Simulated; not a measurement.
# The perfect (8,0) C nanotube, part 2 of 3

Wanted: the relaxed geometry and the bands of the (8,0) C nanotube.

DFT PBE, plane waves, PAW; relaxation of a wire's period (the session's first sound run).

So far. Step 2 (The relaxed wire): The cell's length comes to 4.267 Å with spin left out.

### Step 3. The perfect wire

This step: DFT PBE, plane waves, PAW; bands of a perfect wire.

At the relaxed period the bands are computed along the axis; those that cross an energy going forward count the channels that a perfect wire would open there.

input.yaml

```yaml
crystal:
  lattice:
    - [13.063, 0.0, 0.0]
    - [0.0, 13.063, 0.0]
    - [0.0, 0.0, 4.2668147458]
  atoms:
    - { symbol: C, position: [0.256180099, 0.5, 0.000624701] }
    - { symbol: C, position: [0.327589233, 0.672410767, 0.000629911] }
    - { symbol: C, position: [0.327589233, 0.327589233, 0.000629911] }
    - { symbol: C, position: [0.5, 0.743819901, 0.000624701] }
    - { symbol: C, position: [0.5, 0.256180099, 0.000624701] }
    - { symbol: C, position: [0.672410767, 0.672410767, 0.000629911] }
    - { symbol: C, position: [0.672410767, 0.327589233, 0.000629911] }
    - { symbol: C, position: [0.743819901, 0.5, 0.000624701] }
    - { symbol: C, position: [0.256180099, 0.5, 0.332708632] }
    - { symbol: C, position: [0.327589233, 0.672410767, 0.332703423] }
    - { symbol: C, position: [0.327589233, 0.327589233, 0.332703423] }
    - { symbol: C, position: [0.5, 0.743819901, 0.332708632] }
    - { symbol: C, position: [0.5, 0.256180099, 0.332708632] }
    - { symbol: C, position: [0.672410767, 0.672410767, 0.332703423] }
    - { symbol: C, position: [0.672410767, 0.327589233, 0.332703423] }
    - { symbol: C, position: [0.743819901, 0.5, 0.332708632] }
    - { symbol: C, position: [0.274734576, 0.593308513, 0.500625519] }
    - { symbol: C, position: [0.274734576, 0.406691487, 0.500625519] }
    - { symbol: C, position: [0.406691487, 0.725265424, 0.500625519] }
    - { symbol: C, position: [0.406691487, 0.274734576, 0.500625519] }
    - { symbol: C, position: [0.593308513, 0.725265424, 0.500625519] }
    - { symbol: C, position: [0.593308513, 0.274734576, 0.500625519] }
    - { symbol: C, position: [0.725265424, 0.593308513, 0.500625519] }
    - { symbol: C, position: [0.725265424, 0.406691487, 0.500625519] }
    - { symbol: C, position: [0.274734576, 0.593308513, 0.832707814] }
    - { symbol: C, position: [0.274734576, 0.406691487, 0.832707814] }
    - { symbol: C, position: [0.406691487, 0.725265424, 0.832707814] }
    - { symbol: C, position: [0.406691487, 0.274734576, 0.832707814] }
    - { symbol: C, position: [0.593308513, 0.725265424, 0.832707814] }
    - { symbol: C, position: [0.593308513, 0.274734576, 0.832707814] }
    - { symbol: C, position: [0.725265424, 0.593308513, 0.832707814] }
    - { symbol: C, position: [0.725265424, 0.406691487, 0.832707814] }
kpoints:
  mp_grid: { grid: [1, 1, 19] }
  band_path: { path: ["Γ", Z], npoints: 90 }
scf:
  occupations: { method: fermi_dirac, width: 0.05 }
hamiltonian:
  xc: pbe
output:
  dos: { e_range: [-5, 4] }
  write_potential: true
  write_density: true
  volumetric_format: npy
```

The run is started by

```console
$ dft run input.yaml --threads 4 --pin off --max-ram 16384MiB --backend cpu --events-out ev --progress --plain --runs-dir out
```

Numbers of over 12 decimals in the logs are rounded to 6 here.

What it wrote:

```text
[...]
Crystal: 32 atoms, lattice volume = 728.098 Å³
Basis set: ecut = 420 eV, 14199 PW (Γ)
Bands: 96, of which v1, the nominal top of the filled ones, is band 64 counted from 1 (63 counted from 0)
Symmetry: 16 space group operations
[...]
k-points: 10 of 19
[...]
SCF iter   1: F=—  HF=-8023.755485 eV  |F-HF|=—  |Δ(HF+E_count)|=         —  Δρ=2.84e-3  dr2=5.22e-2  ethr=1.77e-3  ⟨swp⟩=13.7  Hψ=6742  notcnv=0  defer=98
[...]
SCF iter   7: F=-8023.776981 eV  HF=-8023.776981 eV  |F-HF|=3.68e-8  |Δ(HF+E_count)|=   4.75e-8  Δρ=2.64e-6  dr2=6.73e-8  ethr=7.81e-11  ⟨swp⟩=20.3  Hψ=6098  notcnv=0
SCF 1 converged in 7 iterations: F = -8023.776981 eV  dr2 = 6.73e-8
[...]
NSCF: frozen V_eff on 91 k-points
WARN: The output density's exchange-correlation potential varies sharply where the density is thin. Do not read a vacuum level from v_tot or v_xc, or from such a field of the output density. On a cell that repeats whose density bears no net charge and no dipole along the vacuum's axis use v_es (v_loc + v_h of the components); under efield.dipole_correction with no amplitude use v_es + v_field, which holds any externa [...]
SCF converged after 7 iterations
Free energy (F): -8023.776981 eV
[...]
Internal energy: -8023.776576 eV  (E = F + TS)
E sigma→0 (E₀):  -8023.776779 eV
Entropy (-TS):   -0.000405 eV (-0.013 meV/atom)
Fermi energy:    -0.069181 eV
[...]
--- Band table (eV; the first three rows and the last of 10) ---
  k-point 0: bands = [... 60 lower, -0.8188, -0.8177, -0.3840, -0.3840, 0.1993, 0.5910, 0.5910, 0.7080, ... 28 higher]
  k-point 1: bands = [... 60 lower, -0.9796, -0.9784, -0.4604, -0.4604, 0.3309, 0.7246, 0.7246, 0.8702, ... 28 higher]
  k-point 2: bands = [... 60 lower, -1.3423, -1.3410, -0.6573, -0.6573, 0.6627, 1.0627, 1.0627, 1.1395, ... 28 higher]
  k-point 9: bands = [... 60 lower, -2.7882, -2.7882, -1.9521, -1.9493, 2.0177, 2.0333, 2.9911, 2.9911, ... 28 higher]
```

The job ended after 96 s (4 threads of Arm Neoverse V1, shared host; peak memory 3.6 GiB; 6.3 min of CPU time).

Numbers from this step:

| Quantity | Value |
| --- | --- |
| energy at zero smearing | -8023.7768 eV |
| band gap | 0.5833 eV |

The electronic bands at the labelled points (eV, zero at the Fermi level; v1 is the highest filled band, c1 the lowest empty one):

```tsv
point	v4	v3	v2	v1	c1	c2	c3	c4
Γ	-0.75	-0.75	-0.31	-0.31	0.27	0.66	0.66	0.78
halfway	-2.09	-2.08	-1.39	-1.39	1.84	1.84	1.99	2.44
Z	-2.86	-2.86	-1.88	-1.88	2.08	2.10	3.21	3.21
```

The gap is 0.583 eV, with spin left out.

On this path the gap is direct, 0.58 eV, with the valence top at Γ and the conduction bottom at Γ.

### Step 4. Strain along the wire, period over the relaxed period 0.96, k-mesh 1×1×15

This step: DFT PBE, plane waves, PAW; relaxation at a fixed period.

The period is set to 0.96 times the relaxed one and the atoms relax within it: strain changes bond lengths and angles, which shifts the bands against each other. Against the first PBE run of this kind, the mesh along the wire has 15 points against 19.

The cell differs from the one that the last finished run ended in (c 4.267 → 4.096 Å).

Changes to input.yaml since step 3:

```diff
@@ -4,3 +4,3 @@
     - [0.0, 13.063, 0.0]
-    - [0.0, 0.0, 4.2668147458]
+    - [0.0, 0.0, 4.096142156]
   atoms:
@@ -39,3 +39,3 @@
 kpoints:
-  mp_grid: { grid: [1, 1, 19] }
+  mp_grid: { grid: [1, 1, 15] }
   band_path: { path: ["Γ", Z], npoints: 90 }
@@ -45,6 +45,6 @@
   xc: pbe
+relax:
+  max_steps: 40
+  f_tol: 0.02
 output:
-  dos: { e_range: [-5, 4] }
-  write_potential: true
-  write_density: true
-  volumetric_format: npy
+  stress: true
```

What it wrote:

```text
Warning: output.stress: scf.convergence.dr2_threshold = 1e-7 eV (the SCF's general default) is looser than the 3.2e-9 eV advised for a printed stress (1e-10 eV for each atom of the cell: 32). What an SCF threshold leaves in a stress goes as its square root, and in the free energy as the threshold itself, and one threshold admits the most on a small cell: [figures from the program's tests cut] Every solve of this run  [...]
[...]
Crystal: 32 atoms, lattice volume = 698.974 Å³
Basis set: ecut = 420 eV, 13605 PW (Γ), exchange–correlation on 180×180×60 points (8 copies of the dense FFT grid, shifted against one another)
Bands: 96, of which v1, the nominal top of the filled ones, is band 64 counted from 1 (63 counted from 0)
Symmetry: 16 space group operations
[...]
k-points: 8 of 15
[...]
SCF iter   1: F=—  HF=-8022.088620 eV  |F-HF|=—  |Δ(HF+E_count)|=         —  Δρ=3.91e-3  dr2=8.67e-2  ethr=1.77e-3  ⟨swp⟩=12.6  Hψ=5438  notcnv=0  defer=84
[...]
SCF iter   6: F=-8022.114268 eV  HF=-8022.114268 eV  |F-HF|=3.43e-7  |Δ(HF+E_count)|=   1.50e-6  Δρ=7.74e-6  dr2=4.75e-7  ethr=3.53e-9  ⟨swp⟩=2.1  Hψ=2328  notcnv=0
SCF 1 converged in 6 iterations: F = -8022.114268 eV  dr2 = 4.75e-7
[...]
relax step   1: F+E_penalty+E_count = -8022.11426779 eV  Δ(F+E_penalty+E_count) = +0.000e0 eV  max|allowed force component| = 8.859e-1 eV/Å  Δτ_max = 0.0000 Å  (6 SCF iters, dr2 threshold 1.00e-5 eV, accepted)
[...]
SCF iter   5: F=-8022.253316 eV  HF=-8022.253317 eV  |F-HF|=9.36e-7  |Δ(HF+E_count)|=   6.49e-6  Δρ=1.06e-5  dr2=1.31e-6  ethr=1.29e-8  ⟨swp⟩=4.0  Hψ=2230  notcnv=0
SCF 2 converged in 5 iterations: F = -8022.253316 eV  dr2 = 1.31e-6
[...]
relax step   2: F+E_penalty+E_count = -8022.25331577 eV  Δ(F+E_penalty+E_count) = -1.390e-1 eV  max|allowed force component| = 4.058e-1 eV/Å  Δτ_max = 0.0210 Å  (5 SCF iters, dr2 threshold 4.90e-5 eV, accepted)
SCF iter   1: F=—  HF=-8022.284020 eV  |F-HF|=—  |Δ(HF+E_count)|=         —  Δρ=1.79e-3  dr2=1.74e-2  ethr=1.54e-4  ⟨swp⟩=3.1  Hψ=1541  notcnv=0  defer=184
[...]
SCF iter   4: F=-8022.278380 eV  HF=-8022.278380 eV  |F-HF|=1.77e-7  |Δ(HF+E_count)|=   2.98e-5  Δρ=1.66e-5  dr2=2.50e-6  ethr=8.04e-9  ⟨swp⟩=3.6  Hψ=2875  notcnv=0
SCF 3 converged in 4 iterations: F = -8022.278380 eV  dr2 = 2.50e-6
[...]
relax step   3: F+E_penalty+E_count = -8022.27838022 eV  Δ(F+E_penalty+E_count) = -2.506e-2 eV  max|allowed force component| = 1.498e-2 eV/Å  Δτ_max = 0.0073 Å  (4 SCF iters, dr2 threshold 1.03e-5 eV, accepted)
[...]
SCF iter   4: F=-8022.278381 eV  HF=-8022.278381 eV  |F-HF|=9.57e-10  |Δ(HF+E_count)|=   1.93e-8  Δρ=7.55e-7  dr2=3.97e-9  ethr=7.81e-11  ⟨swp⟩=4.0  Hψ=2223  notcnv=0
SCF 4 converged in 4 iterations: F = -8022.278381 eV  dr2 = 3.97e-9
relax step   4: F+E_penalty+E_count = -8022.27838074 eV  Δ(F+E_penalty+E_count) = -5.203e-7 eV  max|allowed force component| = 1.472e-2 eV/Å  Δτ_max = 0.0000 Å  (4 SCF iters, accepted)
[...]
the band table was solved once a step of the walk had ended and its energy, with any forces and stress, was formed, with the checks that follow a solve (5484 applications of the Hamiltonian). They found nothing against the state; the energy, forces and stress were not computed again (output.eigenvalues in the input reference)
[...]
SCF converged after 4 iterations
Free energy (F): -8022.278381 eV
[...]
Internal energy: -8022.278205 eV  (E = F + TS)
E sigma→0 (E₀):  -8022.278293 eV
Entropy (-TS):   -0.000176 eV (-0.005 meV/atom)
Fermi energy:    0.062672 eV
[...]
--- Forces (eV/Å), atoms counted from 1 ---
  atom   1  C     -0.00429268     0.00000000     0.01472244
  atom   2  C     -0.00301807     0.00301807     0.01462404
  atom   3  C     -0.00301807    -0.00301807     0.01462404
  atom   4  C     -0.00000000     0.00429268     0.01472244
  atom   5  C     -0.00000000    -0.00429268     0.01472244
  atom   6  C      0.00301807     0.00301807     0.01462404
  atom   7  C      0.00301807    -0.00301807     0.01462404
  atom   8  C      0.00429268     0.00000000     0.01472244
  atom   9  C     -0.00429268     0.00000000    -0.01472244
  atom  10  C     -0.00301807     0.00301807    -0.01462404
  atom  11  C     -0.00301807    -0.00301807    -0.01462404
  atom  12  C     -0.00000000     0.00429268    -0.01472244
  atom  13  C     -0.00000000    -0.00429268    -0.01472244
  atom  14  C      0.00301807     0.00301807    -0.01462404
  atom  15  C      0.00301807    -0.00301807    -0.01462404
  atom  16  C      0.00429268     0.00000000    -0.01472244
  atom  17  C     -0.00402008     0.00135388     0.01377921
  atom  18  C     -0.00402008    -0.00135388     0.01377921
  atom  19  C     -0.00135388     0.00402008     0.01377921
  atom  20  C     -0.00135388    -0.00402008     0.01377921
  atom  21  C      0.00135388     0.00402008     0.01377921
  atom  22  C      0.00135388    -0.00402008     0.01377921
  atom  23  C      0.00402008     0.00135388     0.01377921
  atom  24  C      0.00402008    -0.00135388     0.01377921
  atom  25  C     -0.00402008     0.00135388    -0.01377921
  atom  26  C     -0.00402008    -0.00135388    -0.01377921
  atom  27  C     -0.00135388     0.00402008    -0.01377921
  atom  28  C     -0.00135388    -0.00402008    -0.01377921
  atom  29  C      0.00135388     0.00402008    -0.01377921
  atom  30  C      0.00135388    -0.00402008    -0.01377921
  atom  31  C      0.00402008     0.00135388    -0.01377921
  atom  32  C      0.00402008    -0.00135388    -0.01377921
  max |Σ_I F_I| component: 1.21e-17 eV/Å
--- Stress (GPa, compression-positive) ---
        0.043723       0.000000       0.000000
        0.000000       0.043723       0.000000
        0.000000       0.000000      16.931288
  P = ⅓ Tr σ = 5.6729 GPa (56.729 kbar)
--- Band table (eV; the first three rows and the last of 8) ---
  k-point 0: bands = [... 60 lower, -0.4064, -0.4064, -0.3012, -0.3001, 0.3845, 0.7719, 0.7719, 0.8136, ... 28 higher]
  k-point 1: bands = [... 60 lower, -0.6248, -0.6236, -0.4931, -0.4931, 0.6191, 1.0142, 1.0142, 1.1298, ... 28 higher]
  k-point 2: bands = [... 60 lower, -1.2132, -1.2120, -0.7285, -0.7285, 1.1319, 1.5481, 1.5481, 1.6214, ... 28 higher]
  k-point 7: bands = [... 60 lower, -2.6920, -2.6920, -1.9549, -1.9524, 2.2485, 2.2654, 3.1599, 3.1599, ... 28 higher]
--- Relaxed structure (4 steps of the walk, 4 accepted, 0 SCFs on fresh bases) ---
  F+E_penalty+E_count = -8022.27838074 eV   max|allowed force component| = 1.472e-2 eV/Å
  atoms:
    - { symbol: C, position: [0.254120, 0.500000, -0.00129078] }
    - { symbol: C, position: [0.326129, 0.673871, -0.00128608] }
    - { symbol: C, position: [0.326129, 0.326129, -0.00128608] }
    - { symbol: C, position: [0.500000, 0.745880, -0.00129078] }
    - { symbol: C, position: [0.500000, 0.254120, -0.00129078] }
    - { symbol: C, position: [0.673871, 0.673871, -0.00128608] }
    - { symbol: C, position: [0.673871, 0.326129, -0.00128608] }
    - { symbol: C, position: [0.745880, 0.500000, -0.00129078] }
    - { symbol: C, position: [0.254120, 0.500000, 0.334624] }
    - { symbol: C, position: [0.326129, 0.673871, 0.334619] }
    - { symbol: C, position: [0.326129, 0.326129, 0.334619] }
    - { symbol: C, position: [0.500000, 0.745880, 0.334624] }
    - { symbol: C, position: [0.500000, 0.254120, 0.334624] }
    - { symbol: C, position: [0.673871, 0.673871, 0.334619] }
    - { symbol: C, position: [0.673871, 0.326129, 0.334619] }
    - { symbol: C, position: [0.745880, 0.500000, 0.334624] }
    - { symbol: C, position: [0.272828, 0.594099, 0.498713] }
    - { symbol: C, position: [0.272828, 0.405901, 0.498713] }
    - { symbol: C, position: [0.405901, 0.727172, 0.498713] }
    - { symbol: C, position: [0.405901, 0.272828, 0.498713] }
    - { symbol: C, position: [0.594099, 0.727172, 0.498713] }
    - { symbol: C, position: [0.594099, 0.272828, 0.498713] }
    - { symbol: C, position: [0.727172, 0.594099, 0.498713] }
    - { symbol: C, position: [0.727172, 0.405901, 0.498713] }
    - { symbol: C, position: [0.272828, 0.594099, 0.834621] }
    - { symbol: C, position: [0.272828, 0.405901, 0.834621] }
    - { symbol: C, position: [0.405901, 0.727172, 0.834621] }
    - { symbol: C, position: [0.405901, 0.272828, 0.834621] }
    - { symbol: C, position: [0.594099, 0.727172, 0.834621] }
    - { symbol: C, position: [0.594099, 0.272828, 0.834621] }
    - { symbol: C, position: [0.727172, 0.594099, 0.834621] }
    - { symbol: C, position: [0.727172, 0.405901, 0.834621] }
```

Elapsed: 1.7 min, on 4 threads; peak memory 3.5 GiB; 6.8 min of CPU time.

The steps of the relaxation:

```tsv
step	energy less that of the first step (eV)	largest force component (eV/Å)
1	0.0000	0.8859
2	-0.1390	0.4058
3	-0.1641	0.0150
4	-0.1641	0.0147
```

The run keeps the 16 symmetry operations that it works with, so distortions that break them were not tested.

The atoms that moved most (Å):

```tsv
atom	dx	dy	dz	length
C3	-0.019	-0.019	-0.008	0.028
C7	0.019	-0.019	-0.008	0.028
C2	-0.019	0.019	-0.008	0.028
C6	0.019	0.019	-0.008	0.028
C11	-0.019	-0.019	0.008	0.028
C15	0.019	-0.019	0.008	0.028
C10	-0.019	0.019	0.008	0.028
C14	0.019	0.019	0.008	0.028
```

The relaxed structure:

```cif
data_structure
_symmetry_space_group_name_H-M 'P 1'
_symmetry_Int_Tables_number 1
_cell_length_a 13.0630
_cell_length_b 13.0630
_cell_length_c 4.0961
_cell_angle_alpha 90.000
_cell_angle_beta 90.000
_cell_angle_gamma 90.000
_cell_volume 698.97
loop_
_atom_site_label
_atom_site_type_symbol
_atom_site_fract_x
_atom_site_fract_y
_atom_site_fract_z
_atom_site_occupancy
C1 C 0.25412 0.50000 0.99871 1
C2 C 0.32613 0.67387 0.99871 1
C3 C 0.32613 0.32613 0.99871 1
C4 C 0.50000 0.74588 0.99871 1
C5 C 0.50000 0.25412 0.99871 1
C6 C 0.67387 0.67387 0.99871 1
C7 C 0.67387 0.32613 0.99871 1
C8 C 0.74588 0.50000 0.99871 1
C9 C 0.25412 0.50000 0.33462 1
C10 C 0.32613 0.67387 0.33462 1
C11 C 0.32613 0.32613 0.33462 1
C12 C 0.50000 0.74588 0.33462 1
C13 C 0.50000 0.25412 0.33462 1
C14 C 0.67387 0.67387 0.33462 1
C15 C 0.67387 0.32613 0.33462 1
C16 C 0.74588 0.50000 0.33462 1
C17 C 0.27283 0.59410 0.49871 1
C18 C 0.27283 0.40590 0.49871 1
C19 C 0.40590 0.72717 0.49871 1
C20 C 0.40590 0.27283 0.49871 1
C21 C 0.59410 0.72717 0.49871 1
C22 C 0.59410 0.27283 0.49871 1
C23 C 0.72717 0.59410 0.49871 1
C24 C 0.72717 0.40590 0.49871 1
C25 C 0.27283 0.59410 0.83462 1
C26 C 0.27283 0.40590 0.83462 1
C27 C 0.40590 0.72717 0.83462 1
C28 C 0.40590 0.27283 0.83462 1
C29 C 0.59410 0.72717 0.83462 1
C30 C 0.59410 0.27283 0.83462 1
C31 C 0.72717 0.59410 0.83462 1
C32 C 0.72717 0.40590 0.83462 1
```

This step gave:

```yaml
energy_at_zero_smearing: -8022.2783 eV
band_gap: 0.6847 eV
```

Electronic bands along the path, in eV, zero at the Fermi level; v1 is the highest filled band, c1 the lowest empty one:

```tsv
point	v4	v3	v2	v1	c1	c2	c3	c4
Γ	-0.47	-0.47	-0.36	-0.36	0.32	0.71	0.71	0.75
halfway	-2.27	-2.26	-1.42	-1.42	1.97	1.97	2.09	2.58
Z	-2.94	-2.94	-2.01	-2.01	2.17	2.19	3.30	3.30
```

The gap is 0.685 eV, against 0.583 eV under PBE at the relaxed period.

### Step 5. Strain along the wire, period over the relaxed period 0.98, k-mesh 1×1×15

The period is set to 0.98 times the relaxed one and the atoms relax within it: strain changes bond lengths and angles, which shifts the bands against each other. Against the first PBE run of this kind, the mesh along the wire has 15 points against 19.

The cell differs from the one that the last finished run ended in (c 4.096 → 4.181 Å).

Changes to input.yaml since step 4:

```diff
@@ -4,3 +4,3 @@
     - [0.0, 13.063, 0.0]
-    - [0.0, 0.0, 4.096142156]
+    - [0.0, 0.0, 4.1814784509]
   atoms:
```

What it wrote:

```text
[...]
Crystal: 32 atoms, lattice volume = 713.536 Å³
Basis set: ecut = 420 eV, 13877 PW (Γ), exchange–correlation on 180×180×60 points (8 copies of the dense FFT grid, shifted against one another)
Bands: 96, of which v1, the nominal top of the filled ones, is band 64 counted from 1 (63 counted from 0)
Symmetry: 16 space group operations
[...]
- { symbol: C, position: [0.673114, 0.673114, -0.000210839] }
    - { symbol: C, position: [0.673114, 0.326886, -0.000210839] }
    - { symbol: C, position: [0.744813, 0.500000, -0.000214489] }
[...]
- { symbol: C, position: [0.593688, 0.726185, 0.833545] }
    - { symbol: C, position: [0.593688, 0.273815, 0.833545] }
    - { symbol: C, position: [0.726185, 0.593688, 0.833545] }
    - { symbol: C, position: [0.726185, 0.406312, 0.833545] }
[key lines of the parts left out:]
SCF converged after 3 iterations
Free energy (F): -8023.412608 eV
Fermi energy:    -0.029255 eV
P = ⅓ Tr σ = 2.7071 GPa (27.071 kbar)
```

Wall time 1.8 min (4 threads); peak memory 3.6 GiB.

The steps of the relaxation:

```tsv
step	energy less that of the first step (eV)	largest force component (eV/Å)
1	0.0000	0.3654
2	-0.0283	0.1693
3	-0.0330	0.0021
4	-0.0330	0.0023
```

Forces are held to the 16 operations that the run works with; a distortion that breaks them can't arise in this run.

The atoms that moved most (Å):

```tsv
atom	dx	dy	dz	length
C32	0.012	-0.005	0.004	0.013
C27	-0.005	0.012	0.004	0.013
C31	0.012	0.005	0.004	0.013
C29	0.005	0.012	0.004	0.013
C26	-0.012	-0.005	0.004	0.013
C28	-0.005	-0.012	0.004	0.013
C25	-0.012	0.005	0.004	0.013
C30	0.005	-0.012	0.004	0.013
```

The relaxed structure:

```cif
data_structure
_symmetry_space_group_name_H-M 'P 1'
_symmetry_Int_Tables_number 1
_cell_length_a 13.0630
_cell_length_b 13.0630
_cell_length_c 4.1815
_cell_angle_alpha 90.000
_cell_angle_beta 90.000
_cell_angle_gamma 90.000
_cell_volume 713.54
loop_
_atom_site_label
_atom_site_type_symbol
_atom_site_fract_x
_atom_site_fract_y
_atom_site_fract_z
_atom_site_occupancy
C1 C 0.25519 0.50000 0.99979 1
C2 C 0.32689 0.67311 0.99979 1
C3 C 0.32689 0.32689 0.99979 1
C4 C 0.50000 0.74481 0.99979 1
C5 C 0.50000 0.25519 0.99979 1
C6 C 0.67311 0.67311 0.99979 1
C7 C 0.67311 0.32689 0.99979 1
C8 C 0.74481 0.50000 0.99979 1
C9 C 0.25519 0.50000 0.33355 1
C10 C 0.32689 0.67311 0.33354 1
C11 C 0.32689 0.32689 0.33354 1
C12 C 0.50000 0.74481 0.33355 1
C13 C 0.50000 0.25519 0.33355 1
C14 C 0.67311 0.67311 0.33354 1
C15 C 0.67311 0.32689 0.33354 1
C16 C 0.74481 0.50000 0.33355 1
C17 C 0.27382 0.59369 0.49979 1
C18 C 0.27382 0.40631 0.49979 1
C19 C 0.40631 0.72618 0.49979 1
C20 C 0.40631 0.27382 0.49979 1
C21 C 0.59369 0.72618 0.49979 1
C22 C 0.59369 0.27382 0.49979 1
C23 C 0.72618 0.59369 0.49979 1
C24 C 0.72618 0.40631 0.49979 1
C25 C 0.27382 0.59369 0.83355 1
C26 C 0.27382 0.40631 0.83355 1
C27 C 0.40631 0.72618 0.83355 1
C28 C 0.40631 0.27382 0.83355 1
C29 C 0.59369 0.72618 0.83355 1
C30 C 0.59369 0.27382 0.83355 1
C31 C 0.72618 0.59369 0.83355 1
C32 C 0.72618 0.40631 0.83355 1
```

The electronic bands at the labelled points (eV, zero at the Fermi level; v1 is the highest filled band, c1 the lowest empty one):

```tsv
point	v4	v3	v2	v1	c1	c2	c3	c4
Γ	-0.54	-0.53	-0.37	-0.37	0.32	0.71	0.71	0.79
halfway	-2.15	-2.15	-1.38	-1.38	1.93	1.93	2.08	2.54
Z	-2.88	-2.88	-1.92	-1.92	2.16	2.17	3.29	3.29
```

The gap is 0.688 eV, against 0.583 eV under PBE at the relaxed period.

(Part 2 of 3 ends here.)

[Logs are printed without paths, hosts, clocks, repeated set-up lines and the standing remarks that a program may print on its own settings, such as how far it seeks lower states.]

[Hosts, paths, dates, database ids (printed as entryN), source tags and the programs' standing remarks are cut or masked in the printed files.]
